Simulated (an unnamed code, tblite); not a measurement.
## A script for RbGeBr3 (GFN2-xTB)

These are simulated results from tblite 0.8.0, not measurements. The cell was built from a prototype and was relaxed with r2SCAN in plane waves (unnamed code). It may be hypothetical. All runs are without spin polarisation.

Space group Pm-3m (No. 221), cubic; conventional cell a = 5.518 Å, 33.60 Å³ an atom. Rb is surrounded by 12 Br at 3.90 Å; Ge is surrounded by 6 Br at 2.76 Å; Br is surrounded by 2 Ge at 2.76 Å and 4 Rb at 3.90 Å.

tblite solves periodic systems at the zone centre alone, so the script builds a cluster of 2×2×2 conventional cells (40 atoms), which folds in a coarse mesh of k points.

Input script:

```python
import json
from ase import Atoms
from ase.build import make_supercell
from ase.units import Bohr, GPa, Hartree
from tblite.interface import Calculator

atoms = Atoms(['Rb', 'Ge', 'Br', 'Br', 'Br'],
              cell=[[5.517755, 0.0, -0.0], [0.0, 5.517755, 0.0], [0.0, 0.0, 5.517755]],
              scaled_positions=[[-0.0, 0.0, 0.0], [0.5, 0.5, 0.5], [0.5, 0.5, -0.0], [0.5, -0.0, 0.5], [0.0, 0.5, 0.5]],
              pbc=True)
cluster = make_supercell(atoms, [[2, 0, 0], [0, 2, 0], [0, 0, 2]])
calc = Calculator('GFN2-xTB', cluster.numbers, cluster.positions / Bohr, lattice=cluster.cell[:] / Bohr, periodic=cluster.pbc)
calc.set('temperature', 0.02 / Hartree)
calc.set('max-iter', 150)
res = calc.singlepoint()
levels = res.get('orbital-energies') * Hartree
nv = round(res.get('orbital-occupations').sum() / 2)
cells = len(cluster) // len(atoms)
out = {'energy_per_cell': res.get('energy') * Hartree / cells, 'homo': levels[nv - 1], 'lumo': levels[nv],
       'stress': (-res.get('virial') * Hartree / cluster.get_volume() / GPa).tolist(), 'charges': res.get('charges')[:len(atoms)].tolist(), 'electrons': 2 * nv / cells}
json.dump(out, open('results.json', 'w'))
for key, value in out.items():
    print(key, value)
```

Command: `python run.py`.

Output:

```
------------------------------------------------------------
  cycle        total energy    energy error   density error
------------------------------------------------------------
      1     -115.7605717958  -1.1580710E+02   3.5014194E-01
      2     -113.7025879409   2.0579839E+00   2.6706931E-01
      3     -114.9816819634  -1.2790940E+00   1.9781697E-01
      4     -117.2933068266  -2.3116249E+00   4.5846648E-02
      5     -117.3895191623  -9.6212336E-02   3.2874230E-02
      6     -117.3343547590   5.5164403E-02   3.1940051E-02
      7     -117.4332474528  -9.8892694E-02   5.9288902E-03
      8     -117.4344132216  -1.1657687E-03   1.4284448E-03
      9     -117.4344338976  -2.0676045E-05   1.1728516E-03
     10     -117.4344515876  -1.7690014E-05   8.8394318E-04
     11     -117.4344740422  -2.2454627E-05   6.2200830E-05
     12     -117.4344741377  -9.5456642E-08   2.3665894E-05
     13     -117.4344741347   2.9573073E-09   1.8476502E-05
------------------------------------------------------------

energy_per_cell -399.4443510311059
homo -10.011384498350159
lumo -8.315702004415623
stress [[5.1765979434479945, 1.5752175149586899e-06, 1.575217532660994e-06], [1.5752175149602723e-06, 5.17659794344792, 1.5752175067737495e-06], [1.5752175326547237e-06, 1.5752175067727782e-06, 5.1765979434479075]]
charges [0.42020724140169136, 0.6683006793420351, -0.3628407305207024, -0.3628407305207015, -0.36284073052070265]
electrons 26.0
```

The cycle table is in hartree for the whole cluster, and the lines after it are in eV (the energy for one cell). The printed stress is in GPa and positive in compression, and the pressure is its mean diagonal.

GFN2-xTB gives a gap of 1.70 eV. On the same cell, plane-wave PBE (unnamed code, 6×6×6 k points and the special points) gives a gap of 0.53 eV and r2SCAN a gap of 0.65 eV; on shared hosts these took about 3.5 and 8.2 core-seconds on the 5-atom cell. Semilocal gaps usually lie below measured ones. xTB was fitted to molecules, so gaps, charges and pressures of solids can be far off, and the gap also depends on the size of the cluster.

The same script was run on cells scaled at fixed shape and fractional coordinates:

```json
{"volume (Å³/atom)": "29.57", "energy (meV/atom)": "231.8", "pressure (GPa, positive in compression)": "11.52", "gap (eV)": "0.53"}
{"volume (Å³/atom)": "31.58", "energy (meV/atom)": "109.0", "pressure (GPa, positive in compression)": "8.01", "gap (eV)": "1.21"}
{"volume (Å³/atom)": "33.60", "energy (meV/atom)": "0.0", "pressure (GPa, positive in compression)": "5.18", "gap (eV)": "1.70"}
{"volume (Å³/atom)": "35.61", "energy (meV/atom)": "-51.3", "pressure (GPa, positive in compression)": "3.08", "gap (eV)": "2.03"}
{"volume (Å³/atom)": "37.63", "energy (meV/atom)": "-81.1", "pressure (GPa, positive in compression)": "1.89", "gap (eV)": "2.25"}
```

The minimum lies beyond the largest of these volumes.

xTB was fitted mostly to molecules, and a small cluster samples few k points, so gaps, pressures and kinks along a curve can be far from a solid's.

Spin-orbit coupling is left out.
